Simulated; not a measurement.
**Ge, dhcp: geometry optimisation**

The calculation used DFT, LDA (PW92), plane waves (420 eV) with PAW, scalar-relativistic. The PAW files were generated under PBE, with cores re-solved for the functional.

k-point mesh 12×12×4, Fermi-Dirac smearing 0.1 eV, no spin polarisation. Cell and atoms relax.

Starting structure:

```xyz
4
Lattice="3.0077 0.0000 0.0000 -1.5038 2.6047 0.0000 0.0000 0.0000 9.8230" Properties=species:S:1:pos:R:3 pbc="T T T"
Ge    0.0000    0.0000    0.0000
Ge    0.0000    0.0000    4.9115
Ge    0.0000    1.7365    2.4557
Ge    1.5038    0.8682    7.3672
```

**Question.** What cell does the relaxation end in?

**Answer.** P6_3/mmc with a = 2.969 Å, c = 9.462 Å (c/a = 3.187); 18.05 Å³ per atom against 19.24 at the start (-6.2 %).

**Question.** How much energy does the relaxation gain?

**Answer.** 15.6 meV per atom.

Timing: the run behind this (4 atoms in its input) took 29 s on 2 threads of Arm Neoverse V1. The host was shared, and the program was a development build.
